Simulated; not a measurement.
A free-standing honeycomb monolayer of InAs, relaxed with r2SCAN. The sheet's in-plane cell has a = 4.316 Å, b = 4.316 Å (γ = 120.0°), and its outermost atoms lie 0.60 Å apart along the normal. In has 3 As at 2.56 Å; As has 3 In at 2.56 Å.

```cif
data_structure
_symmetry_space_group_name_H-M 'P 1'
_symmetry_Int_Tables_number 1
_cell_length_a 4.3156
_cell_length_b 4.3156
_cell_length_c 24.6000
_cell_angle_alpha 90.000
_cell_angle_beta 90.000
_cell_angle_gamma 120.000
_cell_volume 396.77
loop_
_atom_site_label
_atom_site_type_symbol
_atom_site_fract_x
_atom_site_fract_y
_atom_site_fract_z
_atom_site_occupancy
In1 In 0.33333 0.66667 0.32104 1
As1 As 0.66667 0.33333 0.34562 1
```
Two periodic directions, a and b.

The questions ask for values computed with an electronic-structure code on this geometry. Note: simulated data, non-magnetic, for a generated structure that need not be the stable one.

Given (12×12×1 mesh): LDA gives an indirect gap of 0.63 eV, from K to Γ; the least direct gap is 0.69 eV at Γ.

(1) What does r2SCAN give for the gap (12×12×1 mesh)?

(2) What does r2SCAN0 give for the gap (6×6×1 mesh)?

(3) Order these levels by the gap that they give, smallest first.
A. HSE06
B. r2SCAN0
C. LDA
D. r2SCAN
E. PBE
F. r2SCANh
G. PBE0

## Answers

(1) With r2SCAN the valence top lies at K and the conduction bottom at Γ, 1.21 eV higher; the smallest vertical gap, at Γ, is 1.23 eV. The gap differs by +0.58 eV from LDA's.

(2) The r2SCAN0 gap is indirect, 2.39 eV (K to Γ), below the direct gap of 2.40 eV at Γ. Least and direct gap differ so little that the kind isn't settled. The gap differs by +1.76 eV from LDA's.

(3) C (0.63 eV), E (0.81 eV), D (1.21 eV), A (1.52 eV), F (1.67 eV), G (2.15 eV), B (2.39 eV).

No spin-orbit coupling is included; it can move band edges with weight on the heavy atoms by tenths of an eV.

The meshes of the hybrids are coarse, so their gaps aren't converged to the digits shown.

Time and hardware: 9 timed runs behind this (inputs of 2 atoms) took 6.3 to 58 s of wall time each (median 39 s), on 2 threads of AMD EPYC 7R13 (Zen 3), plus one NVIDIA H100 GPU for 6 of the runs. Of these: LDA single point, 6.3 s on 2 threads; r2SCAN relaxation, 29 s on one NVIDIA H100 GPU, with 2 threads; r2SCAN0 single point, 47 s on one NVIDIA H100 GPU, with 2 threads; r2SCANh single point, 58 s on one NVIDIA H100 GPU, with 2 threads. The times give a sense of scale, and aren't a controlled comparison. The hosts were shared, and the program was a development build.
